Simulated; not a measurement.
# Cl started on a F site in rocksalt LiF, 64 atoms, charge −1

All numbers come from an electronic-structure code (PAW, plane waves, no spin–orbit coupling) at the single k point (¼, ¼, ¼) without its symmetry partners. The atoms were relaxed with PBEsol in a fixed cell; other functionals are single points on those atoms unless said otherwise. The valence top and gap of the host come from its small cell on a dense mesh, with the band extrema sought between the mesh points, lined up by the mean potential, PBEsol gap 9.05 eV, r²SCAN gap 10.20 eV. The charge correction uses an assumed dielectric constant of 9.0.

Relaxed structure:

```
CELL_PARAMETERS angstrom
8.01519 0.00000 0.00000
0.00000 8.01519 0.00000
0.00000 0.00000 8.01519
ATOMIC_POSITIONS crystal
F 0.24978 0.00016 0.00004
F 0.24976 0.00018 0.50011
F 0.24979 0.50019 0.00006
F 0.74979 0.00018 0.00006
F 0.74979 0.00020 0.50004
F 0.74977 0.50018 0.00004
F 0.74979 0.50017 0.50007
F 0.99880 0.24919 0.00002
F 0.99396 0.24437 0.49988
F 0.99892 0.75103 0.00006
F 0.99382 0.75613 0.50006
F 0.50064 0.24931 0.00005
F 0.50573 0.24422 0.50006
F 0.50078 0.75117 0.00009
F 0.50559 0.75598 0.50023
F 0.99880 0.00014 0.24906
F 0.99891 0.00017 0.75093
F 0.99400 0.50003 0.24426
F 0.99380 0.50018 0.75606
F 0.50063 0.00018 0.24920
F 0.50080 0.00022 0.75106
F 0.50577 0.50018 0.24405
F 0.50557 0.50033 0.75582
F 0.24960 0.24435 0.24424
F 0.24980 0.24424 0.75604
F 0.24977 0.75614 0.24411
F 0.24997 0.75600 0.75588
F 0.74977 0.24920 0.24905
F 0.74978 0.24931 0.75094
F 0.74979 0.75104 0.24919
F 0.74981 0.75118 0.75105
Cl 0.24977 0.50018 0.50006
Li 0.99783 0.00016 0.00001
Li 0.99376 0.00014 0.50003
Li 0.99374 0.50014 0.00001
Li 0.97614 0.50006 0.49984
Li 0.50174 0.00021 0.00005
Li 0.50582 0.00021 0.50007
Li 0.50581 0.50017 0.00009
Li 0.52342 0.50035 0.50020
Li 0.24974 0.24414 0.00003
Li 0.24968 0.22656 0.49990
Li 0.24978 0.75621 0.00009
Li 0.24997 0.77381 0.50021
Li 0.74977 0.24822 0.00003
Li 0.74974 0.24415 0.50005
Li 0.74982 0.75213 0.00006
Li 0.74982 0.75622 0.50009
Li 0.24979 0.00015 0.24401
Li 0.24983 0.00022 0.75608
Li 0.24961 0.50003 0.22641
Li 0.24992 0.50028 0.77370
Li 0.74976 0.00015 0.24810
Li 0.74980 0.00020 0.75200
Li 0.74973 0.50019 0.24402
Li 0.74984 0.50021 0.75609
Li 0.99934 0.24972 0.24964
Li 0.99951 0.24992 0.75034
Li 0.99955 0.75053 0.24979
Li 0.99949 0.75042 0.75030
Li 0.50013 0.24994 0.24979
Li 0.50006 0.24988 0.75031
Li 0.50004 0.75043 0.24970
Li 0.50020 0.75060 0.75053
```

Chemical potentials μ are those of reference phases of the elements at zero temperature by the same functional (the usual solids, diamond for C, grey Sn, and the molecules H2, N2, O2, F2, Cl2, Br2 and S8).

```tsv
functional	E(defect) − E(host) − Σ nμ + q·E_VBM (eV)	monopole (eV)	alignment (eV)	formation energy at E_F = VBM (eV)	moment (μB)	wall time, shared host
PBEsol	13.38	0.28	-0.09	13.57	1.0	3.8 s on NVIDIA GB200 (relaxation)
```

(1) Estimate the formation energy and moment that r²SCAN gives on these atoms.

(2) How does the monopole term follow by hand for this cubic cell?

The charge may sit partly in a band of the host, at the cell's one k point and not at the band edge; then the formation energy is too high and the charge correction doesn't apply as it stands.

All elements are taken at their own reference at once; growth conditions shift these energies, within the limits that competing phases set.

One k point and a cell of this size can leave errors of several tenths of an eV in such numbers.

## Answers

(1) 14.91 eV at E_F = VBM (14.73 eV before the monopole term 0.28 eV and the alignment -0.10 eV), moment 1.0 μB.

(2) q²·α·e²/(4πε₀)/(2εL) with the Madelung constant α = 2.837 and e²/4πε₀ = 14.40 eV·Å: 1 × 2.837 × 14.40 / (2 × 9.0 × 8.015) = 0.28 eV.
